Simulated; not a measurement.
## A plane-wave run on NiSb

input.yaml

```yaml
crystal:
  lattice:
    - [3.186688, 0.0, 0.0]
    - [0.0, 3.186688, 0.0]
    - [0.0, 0.0, 3.186688]
  atoms:
    - { symbol: Sb, position: [0.5, 0.5, 0.5] }
    - { symbol: Ni, position: [0.0, 0.0, 0.0] }
  symmetry: { tolerance: 0.0003 }
kpoints:
  mp_grid: { grid: [11, 11, 11], shift: [0, 0, 0] }
  band_path:
    path:
      - [0.0, 0.0, 0.0]
      - [0.0, 0.5, 0.0]
      - [0.5, 0.5, 0.0]
      - [0.0, 0.0, 0.0]
      - [0.5, 0.5, 0.5]
      - [0.0, 0.5, 0.0]
    npoints: 10
magnetization:
  spin_polarized: false
scf:
  occupations: { method: fermi_dirac }
  lower_state_search: "off"
  max_iter: 200
hamiltonian:
  pseudopotentials: { kind: paw }
  xc: { exchange: { rpbe: 0.27, rpw86: 0.73 }, correlation: pbe }
basis:
  ecutwfc: 420
  fft_grid_basis: typed
output:
  forces: true
  stress: true
  eigenvalues: true
  bader: true
  populations: true
  elf: true
  write_potential: true
  volumetric_format: npy
  dos:
    e_range: [-12, 8]
    de: 0.05
    projected: { site_lists: { Ni: [Ni], Sb: [Sb] } }
checkpoint:
  read: saved_state
```

The run starts from an earlier solution of this cell. 

Excerpt of what it printed:

```
Pseudopotentials: kind: paw
Pseudopotential: Sb, paw, valence charge 15, recommended cutoff 420 eV (normal), Sb.paw
Pseudopotential: Ni, paw, valence charge 18, recommended cutoff 420 eV (normal), Ni.paw
Functional definition: unnamed
  exchange = 0.27*rpbe_x + 0.73*rpw86_x
  correlation = pbe_c
Crystal: 2 atoms, lattice volume = 32.361 Å³
Basis set: ecut = 420 eV, 619 PW (Γ), exchange–correlation on 48×48×48 points (8 copies of the dense FFT grid, shifted against one another)
Bands: 21, of which v1, the nominal top of the filled ones, is band 17 counted from 1 (16 counted from 0)
Symmetry: 48 space group operations
Space group: Pm-3m (ITA 221), of the structure as read, at distance tolerance 9.6e-4 Å
k-points: 56 of 1331
Initial density: read from a saved state, or passed on in memory by an earlier SCF of this step, an earlier step, the calling program or the single point that the run made first
Functional: x = 0.27 rpbe + 0.73 rpw86, c = pbe(β = 0.0667)
SCF iter   1: F=—  Δρ=4.21e-3  dr2=4.28e-3
SCF iter   2: F=—  Δρ=1.41e-3  dr2=5.40e-4
SCF iter   3: F=—  Δρ=2.48e-4  dr2=1.13e-5
SCF iter   4: F=—  Δρ=5.55e-5  dr2=4.94e-7
SCF iter   5: F=-12384.0743 eV  Δρ=1.11e-5  dr2=3.27e-8
SCF iter   6: F=-12384.0743 eV  Δρ=3.27e-6  dr2=3.06e-9
Free energy (F): -12384.0743 eV
Harris-Foulkes:  -12384.0743 eV  (|F-HF|=2.09e-9)
Internal energy: -12384.0430 eV  (E = F + TS)
E sigma→0 (E₀):  -12384.0586 eV
Entropy (-TS):   -0.0314 eV (-15.683 meV/atom)
Fermi energy:    16.8513 eV
--- Per-component energies (eV) ---
  E_band       = -381.0659
  E_kinetic    = 497.0186
  E_local      = -5132.6816  (includes V_loc(G=0)·N_el)
  E_nonlocal   = 1000.6027
  E_hartree    = 2248.3041
  E_xc         = -225.7745
  E_vxc        = -206.6869  (∫ρ·V_xc dr)
  E_paw        = -6273.5089  (= ΣΔE_a)
  E_vpaw       = -1035.9235  (= ΣTr[D̂ρ^β])
  E_aug_tail   = 0.0005  (compensation charges beyond the density's cutoff)
  E_ewald      = -4497.7242
  E_core_change = -0.2796  (= ΣΔE_core)
  E_smearing   = -0.0314  (= −TS)
--- Stress (GPa, compression-positive) ---
       14.9870       0.0000       0.0000
        0.0000      14.9870       0.0000
        0.0000       0.0000      14.9870
  P = ⅓ Tr σ = 14.9870 GPa (149.870 kbar)
--- Löwdin populations: 2 sites ---
  site symbol       q [e]
     0     Sb     15.0779
     1     Ni     17.6528
  spilling = 0.0082 (of n_electrons = 33.0000)
--- Bader charges: 2 sites ---
  site symbol  charge [e]  shift [e]
     0     Sb      0.1607     0.0013
     1     Ni     -0.1607     0.0013
```

Absolute energies hang on the potentials; compare differences alone.

Origin: a known structure type with other elements, at an estimated volume, so it need not be a known compound. Caveats: no spin polarisation, so a magnetic state may lie lower; forces of this functional can be a tenth off on these datasets.

The run behind this (2 atoms in its input) took 15 s on one thread (processor not recorded). The program was a development build.
